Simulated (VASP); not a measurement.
Runs of VASP 6.6.1 on ZrSeS. The cell holds a slab with vacuum, 6 atoms: a = 3.702 Å, b = 3.702 Å, c = 23.596 Å, α = 90.00°, β = 90.00°, γ = 120.00°. The cell was built by a generator and needn't be a form met in nature.

| cell | further INCAR settings | gap on the mesh (eV) | largest force (eV/Å) |
| --- | --- | --- | --- |
| upper layer slid by (2/6, 1/6) of the cell | ALGO = Fast; EDIFF = 1e-06; NBANDS = 33 | 0.53 | (b) |
| upper layer slid by (0/6, 3/6) of the cell | ALGO = Fast; EDIFF = 1e-07; NBANDS = 33 | 0.56 | (a) |
| upper layer slid by (0/6, 2/6) of the cell | ALGO = Fast; EDIFF = 1e-06; NBANDS = 33 | 0.54 | 0.08 |
| upper layer slid by (0/6, 0/6) of the cell | ALGO = Fast; EDIFF = 1e-06; NBANDS = 33 | 0.54 | 0.04 |

Alike in all rows: task single point; level PBE+D3(BJ); potentials or basis VASP PAW PBE potentials, release 64 (Zr_sv, S, Se); no spin polarisation; k mesh 9 × 9 × 1; cutoff (eV) 520; smearing gaussian 0.05 eV.

**Question.** Estimate the missing entries.

**Answer.** (a) 0.09; (b) 0.07.

A k mesh can miss the band edges, and the runs leave out spin-orbit coupling on Se, Zr.

Not every run made on this cell is shown here.

Cost: 4 timed runs behind this (PBE+D3(BJ) single point; inputs of 6 atoms) needed 2.1 to 6.4 min of wall time each, on one MPI rank of Intel Xeon 6975P-C (Granite Rapids). Launch command: `mpirun -np 1 vasp_std > vasp.out`. The hosts were shared, so the times are rough.
